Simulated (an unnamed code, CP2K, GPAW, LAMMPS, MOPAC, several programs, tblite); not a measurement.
Many methods on one cell: Zn2TeS (ordering on wurtzite)

Zn2TeS as one 4-atom ordering (P3m1) on the wurtzite lattice, relaxed with r2SCAN in the unnamed code, was computed with several methods. Space group P3m1 (No. 156), trigonal; a = 4.070 Å, c = 6.685 Å in the conventional setting, 23.97 Å³ an atom. S is surrounded by 4 Zn at 2.33–2.44 Å; Te is surrounded by 4 Zn at 2.58–2.64 Å; Zn is surrounded by 1 S at 2.33 Å and 3 Te at 2.58 Å; Zn is surrounded by 3 S at 2.44 Å and 1 Te at 2.64 Å. Note: simulated data, non-magnetic, for a generated structure that need not be the stable one.

```
S Te Zn
1.0
     4.06963    0.00000    0.00000
    -2.03481    3.52440    0.00000
     0.00000    0.00000    6.68522
S Te Zn
1 1 2
Direct
  0.66667 0.33333 0.00130
  0.33333 0.66667 0.49556
  0.66667 0.33333 0.65319
  0.33333 0.66667 0.09996
```

Gaps and times are for a single point on this cell; volume and bulk modulus come from each method's own relaxation or energy curve at fixed shape, which is too stiff where a cell has free coordinates or axes. Times are rough, from shared hosts (Arm Neoverse V2), and each method has its own mesh and cell size. A dagger marks a closed or tiny gap in a crystal that DFT finds insulating: a failure of the method or a wrong SCF state. A double dagger marks a value from a curve with shape and coordinates held. A star marks a curve whose lowest point is an end point. PM6 (MOPAC), PM7 (MOPAC), GFN1-xTB (tblite), GFN2-xTB (tblite) treat a cluster of cells at its zone centre, which samples few k points: where these miss a band edge, the gap comes out too large for that reason alone. Gaps from k meshes are read at a limited set of points (mesh, symmetry points, PBE's band edges), so each method's own least gap may be somewhat smaller. Force fields have no electrons; where one was fitted to this phase, its volume and modulus reflect the fit. xTB and the PM methods were fitted mostly to molecules, and can miss a solid's gap by electronvolts. Minimal bases can be far off for gaps. GLLB-SC's gap includes the derivative discontinuity. d marks a direct gap, i an indirect one (no mark: not told apart), a dash a value that wasn't computed or didn't pass its checks.

```
                              method              kind  gap (eV)  own volume (Å³/atom)  bulk modulus (GPa)  atoms computed  processor time
            CdTeZnSeHgS0.sw (LAMMPS)       force field         –                 24.28                 98‡               4               –
light PBE (260 eV and a coarse mesh)  light plane-wave    0.34 d                     –                   –               4           2.5 s
                   GFN1-xTB (tblite)     tight binding     0.00†               26.69*‡                48*‡              72               –
                   GFN2-xTB (tblite)     tight binding      0.65                     –                   –              72               –
                         PM7 (MOPAC)    semi-empirical      5.88                     –                   –              72               –
                      PBE/SZV (CP2K)       small basis    0.86 d                24.73‡                 69‡               4               –
                                 PBE         semilocal    0.31 d                 24.71                 54‡               4            18 s
                         PM6 (MOPAC)    semi-empirical      2.01                     –                   –              72               –
                     PBE/DZVP (CP2K)       small basis    0.29 d                25.02‡                 56‡               4               –
              PBE/single zeta (GPAW)       small basis    0.42 d                     –                   –               4               –
                              r2SCAN         semilocal    0.75 d                 23.97                 61‡               4            47 s
                      GLLB-SC (GPAW)   model potential      0.82                     –                   –               4               –
```

Against r2SCAN (0.75 eV) and with closed or daggered gaps left aside, the nearest gap at the points sampled is that of GLLB-SC (GPAW) (+0.07 eV) and the farthest that of PM7 (MOPAC) (+5.13 eV). r2SCAN is only a yardstick of convenience: semilocal gaps usually lie below measured ones, which GLLB-SC and hybrids aim to mend.

Volumes against r2SCAN's: CdTeZnSeHgS0.sw (LAMMPS) +1.3 %, PBE +3.1 %.

Spin-orbit coupling is left out, which matters wherever the heavy atoms make up the band edges.
